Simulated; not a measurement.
input.yaml

```yaml
crystal:
  lattice:
    - [2.6710439187, 0.0, 0.0]
    - [0.0, 2.6710439187, 0.0]
    - [0.0, 0.0, 2.6710439187]
  atoms:
    - { symbol: Ta, position: [0.0, 0.0, 0.0] }
hamiltonian:
  xc: pbesol
  pseudopotentials:
    kind: paw
    paw:
      Ta: "pseudopotentials/Ta.paw"
basis:
  ecutwfc: 420
  fft_grid_basis: typed
kpoints:
  mp_grid: { grid: [13, 13, 13], shift: [0, 0, 0] }
magnetization:
  spin_polarized: false
scf:
  occupations: { method: fermi_dirac, width: 0.1 }
  lower_state_search: "off"
output:
  stress: true
  write_density: true
  write_potential: true
  elf: true
  volumetric_format: npy
```

Terminal output

```
Warning: the record states the generating functional pbe (its physics header spells it `PBE`), which answers neither for hamiltonian.xc's functional nor for the pbesol family's — results may be inconsistent (PPs are generated against a specific XC)
Engine: dft, aarch64-unknown-linux-gnu
Pseudopotentials: kind: paw
Pseudopotential: Ta, paw, valence charge 13, recommended cutoff 420 eV (normal) 
Functional definition: PBEsol
  exchange = pbesol_x
  correlation = pbesol_c
Crystal: 1 atoms, lattice volume = 19.056 Å³
Basis set: ecut = 420 eV, 365 PW (Γ)
Bands: 11, of which v1, the nominal top of the filled ones, is band 7 counted from 1 (6 counted from 0)
Symmetry: 48 space group operations
Space group: Pm-3m (ITA 221), of the structure as read, at distance tolerance 2.7e-5 Å
k-points: 84 of 2197
Non-local potential: Ta, projectors of the file, l = 0: 3, l = 1: 2, l = 2: 2, l = 3: 1
PAW form: soft (Blöchl's): semilocal exchange-correlation on the pseudo side does not see the compensation charge
PAW frozen core: Ta, regenerated for the run's functional, and the local potential with it (the file was generated under x = pbe(κ = 0.804, μ = 0.2195149727645171), c = pbe(β = 0.06672455060314922))
PAW one-centre angular grid: Ta, 590 points (default); XC on 64 Gauss nodes
Initial density: superposition of atomic densities (neutral atoms: chi_scale 0, normalization atom), corrected by the library's trained network
Initial wavefunctions: pseudopotential atomic-orbital guess
Functional: x = pbesol(κ = 0.804, μ = 0.12345679012345678), c = pbesol(β = 0.046)
SCF iter   1: F=—  HF=-9805.344455 eV  |F-HF|=—  |Δ(HF+E_count)|=         —  Δρ=4.38e-3  dr2=2.91e-3  ethr=1.77e-3  ⟨swp⟩=5.1  Hψ=5323  notcnv=0
SCF iter   2: F=—  HF=-9805.343666 eV  |F-HF|=—  |Δ(HF+E_count)|=   7.90e-4  Δρ=2.69e-3  dr2=1.22e-3  ethr=2.24e-5  ⟨swp⟩=1.3  Hψ=1645  notcnv=0
SCF iter   3: F=—  HF=-9805.343371 eV  |F-HF|=—  |Δ(HF+E_count)|=   2.95e-4  Δρ=3.47e-4  dr2=9.21e-6  ethr=9.35e-6  ⟨swp⟩=2.1  Hψ=1081  notcnv=0
SCF iter   4: F=—  HF=-9805.343365 eV  |F-HF|=—  |Δ(HF+E_count)|=   5.44e-6  Δρ=7.09e-5  dr2=7.64e-7  ethr=7.08e-8  ⟨swp⟩=2.1  Hψ=1435  notcnv=0
iter 5 did not close the SCF: its close was put off for the readings that it lacked (scf_convergence_deferred on its scf_iter line)
SCF iter   5: F=-9805.343365 eV  HF=-9805.343365 eV  |F-HF|=1.38e-8  |Δ(HF+E_count)|=   3.33e-7  Δρ=1.43e-5  dr2=3.02e-8  ethr=5.87e-9  ⟨swp⟩=2.1  Hψ=1417  notcnv=0
SCF iter   6: F=-9805.343365 eV  HF=-9805.343365 eV  |F-HF|=3.73e-10  |Δ(HF+E_count)|=   5.98e-9  Δρ=3.52e-6  dr2=8.76e-10  ethr=2.32e-10  ⟨swp⟩=5.2  Hψ=4578  notcnv=0
SCF 1 converged in 6 iterations: F = -9805.343365 eV  dr2 = 8.76e-10
SCF converged after 6 iterations
Free energy (F): -9805.343365 eV
Harris-Foulkes:  -9805.343365 eV  (|F-HF|=3.73e-10)
Internal energy: -9805.315732 eV  (E = F + TS)
E sigma→0 (E₀):  -9805.329549 eV
Entropy (-TS):   -0.027633 eV (-27.633 meV/atom)
Fermi energy:    17.342095 eV
--- Per-component energies (eV) ---
  E_band       = -121.897485
  E_kinetic    = 366.886218
  E_local      = -630.126752  (includes V_loc(G=0)·N_el)
  E_nonlocal   = 19.433300
  E_hartree    = 220.441279
  E_xc         = -216.699699
  E_vxc        = -203.474977  (∫ρ·V_xc dr)
  E_paw        = -8272.958515  (= ΣΔE_a)
  E_vpaw       = -115.497936  (= ΣTr[D̂ρ^β])
  E_aug_tail   = 0.000149  (compensation charges beyond the density's cutoff)
  E_ewald      = -1292.505358
  E_core_change = 0.213646  (= ΣΔE_core)
  E_smearing   = -0.027633  (= −TS)
  E_closure    = 0.000000  (closes the sum)
  Σ components = -9805.343365   (vs F -9805.343365, Δ=0.00e0)
--- Stress (GPa, compression-positive) ---
        6.689328      -0.000000       0.000000
        0.000000       6.689328       0.000000
        0.000000       0.000000       6.689328
  P = ⅓ Tr σ = 6.6893 GPa (66.893 kbar)
--- Band table (eV; the first three rows and the last of 84) ---
  k-point 0: bands = ["-49.9142", "-15.7644", "-15.7644", "-15.7644", "9.7930", "14.4418", "14.4418", "24.0413", "24.0413", "24.0413", "32.3789"]
  k-point 1: bands = ["-49.9075", "-15.8590", "-15.7566", "-15.7566", "9.9873", "14.4952", "14.6512", "23.6635", "23.6635", "24.0666", "31.4214"]
  k-point 2: bands = ["-49.8888", "-16.1149", "-15.7350", "-15.7350", "10.5176", "14.6470", "15.2565", "22.7760", "22.7760", "24.1373", "29.6737"]
  k-point 83: bands = ["-49.5726", "-16.8469", "-16.8438", "-16.8438", "14.6711", "14.7840", "14.7840", "25.0871", "26.4009", "26.4009", "29.1480"]
```

Launched by

```sh
dft run input.yaml --threads 2 --pin off --max-ram 5120MiB --backend cpu --events-out ev --progress --plain --runs-dir out
```

On 2 threads of Arm Neoverse V1 (shared host) this took about 1 s of wall time and 1.8 s of CPU time.
